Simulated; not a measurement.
MgZnTe2 (P-4m2) at 2 levels of theory

One geometry, relaxed with PBE; plane waves with PAW potentials, scalar-relativistic. No spin polarisation. Gaps are the least over mesh and band path; pressure is positive in compression.

```
Mg Zn Te
1.0
     4.47575    0.00000    0.00000
     0.00000    4.47575    0.00000
     0.00000    0.00000    6.38580
Mg Zn Te
1 1 2
Cartesian
  2.2379 2.2379 3.1929
  0.0000 0.0000 0.0000
  2.2379 0.0000 4.8788
  0.0000 2.2379 1.5070
```

| level | cutoff (eV) | k mesh | gap (eV) | pressure (GPa) |
| --- | --- | --- | --- | --- |
| PBE | 420 | 6×6×4 | 1.48 | 0.0 |

Problem. What comes out on the same cell with r2SCAN?

Solution.
```tsv
level	cutoff (eV)	k mesh	gap (eV)	pressure (GPa)
r2SCAN	500	6×6×4	2.01	-1.1
```

Spin-orbit coupling matters for the bands of heavy elements and is left out.

It was reached by relaxing an invented guess, and it needn't be the stable form of this composition.

Wall times with 4 atoms in the input, where recorded: PBE cell relaxation, 17 s; PBE single point, 54 s; r2SCAN single point, 76 s. They ran on one thread of AMD EPYC 9R45 (Zen 5). Each time covers all that its run computed. The hosts were shared, so the times are rough. The program was a development build.
